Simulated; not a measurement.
Theory: DFT PBE, scalar-relativistic, plane waves, PAW. All cells share a 420 eV cutoff and Γ-centred k meshes spaced at most about 0.3 Å⁻¹ (about 0.25 or finer for metals, 2π included). No spin polarisation in the final relaxations.

Temperature and zero-point effects are left out. All come from trial cells, and lower structures may exist.

Question: These unrelaxed guesses for Te₂Pd₃ are each relaxed within their symmetry. Order them by the energy at which they end, lowest first.
A.

```xyz
5
Lattice="4.3734 0.0000 0.0000 -2.1867 3.7875 0.0000 0.0000 0.0000 7.6690" Properties=species:S:1:pos:R:3 pbc="T T T"
Te    0.0000    2.5250    6.9548
Te    2.1867    1.2625    6.9548
Pd    0.0000    0.0000    0.2969
Pd    0.0000    2.5250    3.3502
Pd    2.1867    1.2625    3.3502
```

B.

```xyz
5
Lattice="-2.8100 2.8100 3.5605 2.8100 -2.8100 3.5605 2.8100 2.8100 -3.5605" Properties=species:S:1:pos:R:3 pbc="T T T"
Te    0.0000    0.0000    5.8364
Te    0.0000    0.0000    1.2845
Pd    0.0000    2.8100    1.7802
Pd    2.8100    0.0000    1.7802
Pd    0.0000    0.0000    3.5605
```

C.

```xyz
5
Lattice="4.3089 0.0000 0.0000 -2.1544 3.7316 0.0000 0.0000 0.0000 7.7253" Properties=species:S:1:pos:R:3 pbc="T T T"
Te    0.0000    0.0000    2.4251
Te    0.0000    0.0000    5.3001
Pd    2.1544    0.0000    3.8626
Pd   -1.0772    1.8658    3.8626
Pd    1.0772    1.8658    3.8626
```

Answer: B (ends in I4/mmm, 0 meV/atom), C (ends in P6/mmm, 230 meV/atom), A (ends in P6/mmm, 245 meV/atom).

The k mesh leaves some 4 meV/atom of noise in the energy of each metallic cell. These runs have no spin–orbit coupling, which can matter for Te. Cells relaxed within their symmetry can be saddle points. Some candidate types were left out of the draw beforehand, so a known form may be missing.

Time and hardware: 3 of the runs behind this (PBE cell relaxation; inputs of 5 atoms) needed 1.9 to 2.6 min of wall time each, on one thread of Intel Xeon at 2.7 GHz. Launch command: `dft run input.yaml --threads 1 --pin off --max-ram 2560MiB --backend cpu --events-out ev --progress --plain --runs-dir out`. The hosts were shared with other jobs. The program was a development build.
